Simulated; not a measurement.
Crystal: GaF.

```
Ga F
1.0
     0.00000    2.57696    2.57696
     2.57696    0.00000    2.57696
     2.57696    2.57696    0.00000
Ga F
1 1
Direct
  0.25000 0.25000 0.25000
  0.00000 0.00000 0.00000
```

The cell was built by a generator and needn't be a form met in nature.

Base run:

```yaml
Program: an electronic-structure code
Functional: LDA
Potentials_or_basis: built-in PAW
Cutoff: 420 eV
Density_cutoff: 1680 eV
k_mesh: 9 × 9 × 9
Occupations: fermi-dirac, width 0.05 eV
Spin: no spin polarisation
```

Its results: band gap on the k mesh 1.01 eV, direct; pressure 8.3 GPa.

Task: After a change of settings the same cell gave: band gap on the k mesh 1.15 eV, direct; pressure 12.3 GPa. Which change was it?
A. functional from LDA to PBEsol
B. functional from LDA to PBE
C. functional from LDA to r2SCAN; cutoff from 420 eV to 500 eV; density cutoff from 1680 eV to 2000 eV

Result: C.

r2SCAN gives the wider gap, since meta-GGAs in the generalised Kohn-Sham scheme recover part of the derivative discontinuity.

Caveats: the k mesh misses the band edges, so the gap on the mesh is wider than the one along the path; the PAW data sets come from PBE, with cores solved anew for the run's functional, which leaves a small shift of forces and pressure.

Not every run made on this cell is shown here.

Cost: 12 of the runs behind this (inputs of 2 atoms) took 2.1 s to 2.4 min of wall time each (median 27 s), on 2 threads of various AMD EPYC, Arm Neoverse and Intel Xeon processors, plus one NVIDIA H100 GPU for 5 of the runs. The hosts were shared, and the program was a development build.
